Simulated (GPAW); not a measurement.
# SnS (Cmmm) in GPAW: single point with PBE

Aim: the single point of SnS with PBE.

All numbers are computed with GPAW 26.7.0; they aren't measurements. Logs are shortened: lines on timing, memory, paths and dates and some standing lists are left out, and cuts for length are marked. The log counts tension as positive stress, the text compression.

### 1 The structure

It takes space group Cmmm (No. 65, orthorhombic). The conventional cell has a = 4.570 Å, b = 5.519 Å, c = 3.614 Å, α = 90.00°, β = 90.00°, γ = 90.00°. Sn (site symmetry mmm) has 8 S at 2.91 to 3.30 Å as nearest neighbours. S (site symmetry mmm) has 8 Sn at 2.91 to 3.30 Å as nearest neighbours.

The cell was built by a generator and needn't be a form met in nature.

### 2 Single point, PBE

The input, run.py:

```python
from ase.io import read
from gpaw import PW
from gpaw.dft import DFT

atoms = read('SnS.cif')

dft = DFT(atoms,
          mode=PW(600),
          xc='PBE',
          kpts={'size': (8, 8, 7), 'gamma': True},
          occupations={'name': 'fermi-dirac', 'width': 0.05},
          nbands=19,
          convergence={'density': 1e-05, 'energy': 1e-05},
          maxiter=150,
          txt='gpaw.txt')
print(f'Energy: {dft.calculate_energy():.6f} eV')
print('Forces (eV/A):')
print(dft.calculate_forces().round(4))
print('Stress (eV/A^3):', dft.calculate_stress().round(6))
dft.write_gpw_file('gs.gpw')
```

The input, SnS.cif:

```cif
data_SnS
_cell_length_a 3.58290759
_cell_length_b 3.58290759
_cell_length_c 3.61376000
_cell_angle_alpha 90.00000000
_cell_angle_beta 90.00000000
_cell_angle_gamma 100.74192781
_space_group_name_H-M_alt 'P1'
_space_group_name_Hall 'P 1'
_space_group_IT_number 1
loop_
_space_group_symop_operation_xyz
'x,y,z'
loop_
_atom_site_label
_atom_site_type_symbol
_atom_site_symmetry_multiplicity
_atom_site_Wyckoff_symbol
_atom_site_fract_x
_atom_site_fract_y
_atom_site_fract_z
_atom_site_occupancy
Sn1 Sn 1 a 0.0000000000 0.0000000000 0.0000000000 1
S1 S 1 a 0.5000000000 0.5000000000 0.5000000000 1
```

Potentials or basis: GPAW PAW data sets (gpaw-data 1.2.1), pw.

Launch:

```bash
OMP_NUM_THREADS=1 python run.py
```

gpaw.txt:

```text
Diagonalizing LCAO Hamiltonian
Converting LCAO to pw mode

            S

       Sn

Atoms  # Å, Bohr magnetons
|   | symbol |        x |        y |        z |    initial magnetic moments |
|---|--------|----------|----------|----------|-----------------------------|
| 0 |     Sn | 0.000000 | 0.000000 | 0.000000 | ( 0.0000,  0.0000,  0.0000) |
| 1 |      S | 1.457553 | 1.760062 | 1.806880 | ( 0.0000,  0.0000,  0.0000) |

Unit cell  # Å
| periodic |         x |        y |        z |  lengths |     angles |
|----------|-----------|----------|----------|----------|------------|
|      yes |  3.582908 | 0.000000 | 0.000000 | 3.582908 |  90.000000 |
|      yes | -0.667802 | 3.520123 | 0.000000 | 3.582908 |  90.000000 |
|      yes |  0.000000 | 0.000000 | 3.613760 | 3.613760 | 100.741928 |

Number of symmetries: 8
Symmetry operations  # r_c * U_cc + t_c -> r_c
|   | kind |            matrix            |
|---|------|------------------------------|
| 0 |  E   |  1, 0, 0,  0, 1, 0,  0, 0, 1 |
| 1 |  σ   |  1, 0, 0,  0, 1, 0,  0, 0,-1 |
| 2 |  σ   |  0, 1, 0,  1, 0, 0,  0, 0, 1 |
| 3 |  C2  |  0, 1, 0,  1, 0, 0,  0, 0,-1 |
| 4 |  σ   |  0,-1, 0, -1, 0, 0,  0, 0, 1 |
| 5 |  C2  |  0,-1, 0, -1, 0, 0,  0, 0,-1 |
| 6 |  C2  | -1, 0, 0,  0,-1, 0,  0, 0, 1 |
| 7 |  i   | -1, 0, 0,  0,-1, 0,  0, 0,-1 |

BZ-sampling:
  Number of BZ points: 448
  Number of IBZ points: 84

  Monkhorst-Pack size: [8, 8, 7]
  Monkhorst-Pack shift: [0.0625, 0.0625, 0.0]

K-points  # in reciprocal-cell coordinates
|     |                                coordinates |     weight |
|-----|--------------------------------------------|------------|
|   0 | (  0.00000000,   0.00000000,   0.00000000) | 0.00223214 |
|   1 | (  0.00000000,   0.00000000,   0.14285714) | 0.00446429 |
|   2 | (  0.00000000,   0.00000000,   0.28571429) | 0.00446429 |
|   3 | (  0.00000000,   0.00000000,   0.42857143) | 0.00446429 |
|   4 | (  0.12500000,  -0.12500000,   0.00000000) | 0.00446429 |
|   5 | (  0.12500000,  -0.12500000,   0.14285714) | 0.00892857 |
|   6 | (  0.12500000,  -0.12500000,   0.28571429) | 0.00892857 |
|   7 | (  0.12500000,  -0.12500000,   0.42857143) | 0.00892857 |
|   8 | (  0.12500000,   0.00000000,   0.00000000) | 0.00892857 |
|   9 | (  0.12500000,   0.00000000,   0.14285714) | 0.01785714 |
| ... |                                            |            |
|  83 | (  0.50000000,   0.50000000,   0.42857143) | 0.00446429 |

Plane wave coefficients: 1537
Cutoff: 600.0 eV

Spin-components: 1 (collinear spins)
Bands:           19
Projectors:      11
Spin-degeneracy: 2
Datatype:        complex128

Parallelization:
  kpt:    1
  domain: 1
  band:   1

Density:
  Valence electrons: 20.0
  Components: 1
  Grid points: [21 21 21]
  Charge: 0.0  # |e|

Potential:
  Grid points: [21 21 21]

species:
  Sn:
    name:    Tin
    Z:       50.0
    valence: 14
    core:    36
    charge:  0.0  # [|e|]
    compensation charges:
      type: gauss
      rc: 0.38  # [Å]
      lmax: 2
    cutoffs:
      filter: 2.23  # [Å]
      core: 2.35  # [Å]
    projectors
    | kind |    occ | energy [eV] | rcut [Å] |
    |------|--------|-------------|----------|
    |   5s |  2.000 |     -10.538 |    1.201 |
    |   5p |  2.000 |      -3.696 |    1.270 |
    |   4d | 10.000 |     -25.845 |    1.185 |
    |    s |        |      16.674 |    1.201 |
    |    p |        |      23.515 |    1.270 |
    |    d |        |       1.367 |    1.185 |

    Using partial waves for Sn as LCAO basis

  S:
    name:    Sulfur
    Z:       16.0
    valence: 6
    core:    10
    charge:  0.0  # [|e|]
    compensation charges:
      type: gauss
      rc: 0.24  # [Å]
      lmax: 2
    cutoffs:
      filter: 1.77  # [Å]
      core: 1.66  # [Å]
    projectors
    | kind |    occ | energy [eV] | rcut [Å] |
    |------|--------|-------------|----------|
    |   3s |  2.000 |     -17.254 |    0.974 |
    |   3p |  4.000 |      -7.008 |    0.979 |
    |    s |        |       9.957 |    0.974 |
    |    p |        |      20.203 |    0.979 |
    |    d |        |       0.000 |    0.900 |

    Using partial waves for S as LCAO basis

Reference energy: -178868.313205  # eV

eigensolver:
  PPCG
  Converge bands: occupied
  niter=2

density mixing:
  MSR1-Mixer
  Pratt-step length: 0.05
  Maximum mixing coefficient: 0.75
  Old densities: 10
  SVD Regularization: 0.005
  Good broyden scale: 1.0
  Trust region scale: 1.0
  Backstep threshold: 4.0
  History deletion threshold: 6.0
  Fourier metric: weight=20.0, sigma=0.015

occupation numbers:
  Fermi-Dirac:
    width: 0.0500  # eV

poisson solver:
  ecut: 4800.0  # eV

xc functional:
  name: PBE with 2 nearest neighbor stencil

convergence criteria:
- Maximum integral of absolute [dens]ity change: 1e-05 electrons / valence electron
- Maximum [total energy] change in last 3 cyles: 1e-05 eV / valence electron
- Maximum integral of absolute [eigenst]ate change: 4e-08 eV^2 / valence electron
maximum number of iterations: 150

SCF iterations
|iter     | |      energy | eigst |  dens |
|---------|-|-------------|-------|-------|
|iter:   1| |   -8.866995 | -0.13 |       |
|iter:   2| |   -8.760688 | -2.09 | -1.20 |
|iter:   3| |   -8.441569 | -1.90 | -1.25 |
|iter:   4| |   -8.439547 | -3.85 | -1.94 |
|iter:   5| |   -8.439399 | -4.37 | -2.24 |
|iter:   6| |   -8.439412c| -5.91 | -3.19 |
|iter:   7| |   -8.439416c| -6.55 | -3.60 |
|iter:   8| |   -8.439417c| -7.95c| -4.71 |
|iter:   9| |   -8.439417c| -8.25c| -5.22c|
SCF steps: 9
Energy contributions relative to reference atoms: (reference = -178868.313205)

Energy contributions:
  Kinetic:           9.930250
  Coulomb:         -10.178887
  Zero:              0.088493
  External:          0.000000
  Xc:               -8.276712
  Entropy:          -0.005121
  Spinorbit:         0.000000
  ----------------------------
  Free energy:      -8.441977
  Extrapolated:     -8.439417

Forces  # eV/Ang
|        x |       y |       z |
|----------|---------|---------|
| -0.00000 | 0.00000 | 0.00000 |  # Sn   0
|  0.00000 | 0.00000 | 0.00000 |  # S    1

Stress tensor  # eV/Ang^3
|         x |         y |         z |
|-----------|-----------|-----------|
| -0.000454 | -0.001186 |  0.000000 |
| -0.001186 | -0.000904 |  0.000000 |
|  0.000000 |  0.000000 | -0.000604 |

Writing to gs.gpw (mode='')

  __  _  _
 | _ |_)|_||  |
 |__||  | ||/\| - 26.7.0

Input parameters:
  mode=PW(ecut=600.0),
  convergence={'density': 1e-05, 'energy': 1e-05},
  kpts=MonkhorstPack(size=(8, 8, 7), gamma=True),
  maxiter=150,
  nbands=19,
  occupations=Occupations(name='fermi-dirac', width=0.05),
  xc=XC(name='PBE')
# Writing to gs.gpw (mode='')
```

Run time: 32 s. Hardware: 1 thread of Arm Neoverse V2, shared host; peak memory 0.2 GiB.

Results:

| Property | Result |
| --- | --- |
| Free energy | -8.4420 eV |
| Pressure | 0.1 GPa |
| Band gap on the k mesh | none (metal or under the smearing width) |
